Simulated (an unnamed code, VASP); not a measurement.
Te2Pt: VASP beside the unnamed code

```
Pt Te
1.0
     3.97330    0.00000    0.00000
    -1.98665    3.44098    0.00000
     0.00000    0.00000   32.00000
Pt Te
1 2
Direct
  0.00000 0.00000 0.50000
  0.33333 0.66667 0.54401
  0.66667 0.33333 0.45599
```

The cell was built by a generator and needn't be a form met in nature.

Alike in both runs: functional PBE; dispersion D3(BJ); k mesh 15 × 15 × 1; occupations gaussian, width 0.1 eV; no spin polarisation.

The unnamed code relaxed the structure, and its values are those at the end. VASP's run is a single point on that final structure, the one shown.

```csv
,VASP,unnamed code
version,VASP 6.6.1,unnamed code
potentials or method,"VASP PAW PBE potentials, release 64 (Pt, Te)","scalar-relativistic, plane waves, PAW"
plane-wave cutoff (eV),520,420
valence electrons in the cell,22,50
```

```csv
,VASP,unnamed code,unnamed code less VASP
gap on the k mesh at the Fermi level (eV),0.68,0.69,+0.006
least direct gap on the mesh (eV),1.14,1.15,+0.014
rms of the force components (eV/Å),0.010,0.000,-0.0098
```

The two sets of potentials don't hold the same shells in valence.

Caveats: spin-orbit coupling is left out, which moves the levels of the heavy elements.
